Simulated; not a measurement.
Method: DFT PBE, scalar-relativistic, plane waves, PAW. All cells share a 420 eV cutoff and Γ-centred k meshes spaced at most about 0.3 Å⁻¹ (about 0.25 or finer for metals, 2π included). No spin polarisation.

These are static total energies at zero pressure.

Two relaxed structures of Mg2ZnTe3:

A.

```yaml
crystal:
  lattice:
    - [4.19657, 0.00000, 0.00000]
    - [-2.09828, 3.63433, 0.00000]
    - [0.00000, 0.00000, 20.37318]
  atoms:
    - { symbol: Mg, position: [0.00000, 0.00000, 0.08487] }
    - { symbol: Mg, position: [0.00000, 0.00000, 0.74523] }
    - { symbol: Mg, position: [0.00000, 0.00000, 0.91513] }
    - { symbol: Mg, position: [0.00000, 0.00000, 0.25477] }
    - { symbol: Zn, position: [0.00000, 0.00000, 0.41980] }
    - { symbol: Zn, position: [0.00000, 0.00000, 0.58020] }
    - { symbol: Te, position: [0.33333, 0.66667, 0.00000] }
    - { symbol: Te, position: [0.33333, 0.66667, 0.34044] }
    - { symbol: Te, position: [0.33333, 0.66667, 0.65956] }
    - { symbol: Te, position: [0.66667, 0.33333, 0.16983] }
    - { symbol: Te, position: [0.66667, 0.33333, 0.50000] }
    - { symbol: Te, position: [0.66667, 0.33333, 0.83017] }
```

B.

```yaml
crystal:
  lattice:
    - [4.17420, 0.00000, 0.00000]
    - [-2.08710, 3.61496, 0.00000]
    - [0.00000, 0.00000, 10.28934]
  atoms:
    - { symbol: Mg, position: [0.33333, 0.66667, 0.33138] }
    - { symbol: Mg, position: [0.66667, 0.33333, 0.66862] }
    - { symbol: Zn, position: [0.00000, 0.00000, 0.00000] }
    - { symbol: Te, position: [0.00000, 0.00000, 0.50000] }
    - { symbol: Te, position: [0.66667, 0.33333, 0.15893] }
    - { symbol: Te, position: [0.33333, 0.66667, 0.84107] }
```

Question: Which is lower in energy, and by how much?

Answer: A is lower, by 21 meV/atom. A has Mg and Zn ordered on nickel arsenide sites, space group P-6m2 (No. 187), 25.9 Å³/atom and no gap on its mesh; B has Mg and Zn ordered on rock salt sites, space group P-3m1 (No. 164), 25.9 Å³/atom and no gap. In A, Mg on its first site has 6 Te at 2.98 Å and 2 Mg at 3.46 Å; Zn has 6 Te at 2.91–2.92 Å, 1 Zn at 3.27 Å and 1 Mg at 3.36 Å; Te on a site of symmetry -6m2 is surrounded by 6 Mg at 2.98 Å; 4 more sites not described. In B, Mg has 6 Te at 2.97–2.99 Å; Zn is surrounded by 6 Te at 2.91 Å; Te on a site of symmetry -3m has 6 Mg at 2.97 Å; 1 more site not described. Both come from invented guesses. The lowest form computed isn't among them: it has Mg and Zn ordered on wurtzite sites, space group P6_3mc (No. 186), 32.8 Å³/atom and lies 132 meV/atom below the best shown.

For metals, differences of a few meV/atom aren't resolved. Spin–orbit coupling, which can matter for Te, is left out. Cells relaxed within their symmetry can be saddle points. Some candidate types were left out of the draw beforehand, so a known form may be missing.
